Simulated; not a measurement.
**ZrNbTe₃ under compression: one row to predict**

The cell was found from a proposed guess, not taken from experiment.

These are results of DFT PBE, scalar-relativistic, plane waves, PAW, not measurements. Cutoff 420 eV, Γ-centred 6×8×4 mesh (10-atom cell), Gaussian smearing of 0.10 eV, no spin polarisation.

```
Zr Nb Te
1.0
     7.21547    0.00000    0.00000
     0.00000    3.75801    0.00000
    -2.64584    0.00000    9.70302
Zr Nb Te
2 2 6
Direct
  0.77485 0.25000 0.50077
  0.22515 0.75000 0.49923
  0.60781 0.25000 0.12497
  0.39219 0.75000 0.87503
  0.22105 0.25000 0.00929
  0.77895 0.75000 0.99071
  0.50817 0.75000 0.31962
  0.49183 0.25000 0.68038
  0.00112 0.25000 0.30371
  0.99888 0.75000 0.69629
```

The cell was set to several volumes, with shape and atoms relaxed at each where symmetry leaves them free. Pressure is positive in compression, and energies count from the lowest row. No row has a gap on its mesh.

| row | V (Å³/atom) | P (GPa) | ΔE (meV/atom) |
| --- | --- | --- | --- |
| 1 | 23.153 | 10.10 | 86.6 |
| 2 | 23.943 | 6.80 | 45.3 |
| 3 | 24.732 | ? | ? |
| 4 | 25.521 | 1.84 | 4.4 |
| 5 | 26.311 | 0.02 | 0.0 |
| 6 | 27.100 | -1.45 | 3.7 |
| 7 | 27.889 | -2.60 | 13.9 |

Task: Find B = −V·ΔP/ΔV from rows 4 and 6 and from rows 1 and 2, and from the two its slope B′ and its value B0 at zero pressure.

Result: Rows 4 and 6 give −(25.521 + 27.100)/2 × (-1.45 − (1.84))/(27.100 − 25.521) = 54.8 GPa at a mean pressure of 0.20 GPa. Rows 1 and 2 give −(23.153 + 23.943)/2 × (6.80 − (10.10))/(23.943 − 23.153) = 98.4 GPa at a mean pressure of 8.45 GPa. So B′ = (98.4 − 54.8)/(8.45 − (0.20)) = 5.28 and B0 = 54.8 − 5.28 × (0.20) = 53.7 GPa. A third-order Birch–Murnaghan fit to all the energies gives B0 = 54.4 GPa and B′ = 5.9.

Task: Estimate the pressure and energy of row 3.

Result: From row 5, V0 = 26.311 × (1 + (0.02)/53.7) = 26.321 Å³/atom. Murnaghan's form P = (B0/B′)·[(V0/V)^B′ − 1] gives (53.7/5.28) × [(26.321/24.732)^5.28 − 1] = 3.96 GPa; the computed pressure is 4.08 GPa, so the estimate is off by -0.12 GPa. The work of compression from row 4, with the mean of the two pressures, gives ΔE = 4.4 + (3.96 + 1.84)/2 × (25.521 − 24.732)/160.2 × 1000 = 18.7 meV/atom (1 eV/Å³ = 160.2 GPa); the computed value is 18.7 meV/atom.

Spin–orbit coupling, which can matter for Te, is left out. All volumes keep the k mesh of the relaxed cell. A later test with randomly moved atoms came back to the same energy, though modes that don't fit the test's cell weren't probed.

Wall-clock times with 10 atoms in the input, where recorded: PBE cell relaxation (2 runs), 60 s to 3.5 min each; PBE fixed-volume relaxation (6 runs), 3.7 to 5.2 min each. They ran on one thread of Intel Xeon 6975P-C (Granite Rapids). Launch command: `dft run input.yaml --threads 1 --pin off --max-ram 2560MiB --backend cpu --events-out ev --progress --plain --runs-dir out`. Each time covers all that its run computed. The hosts were shared with other jobs. The program was a development build.
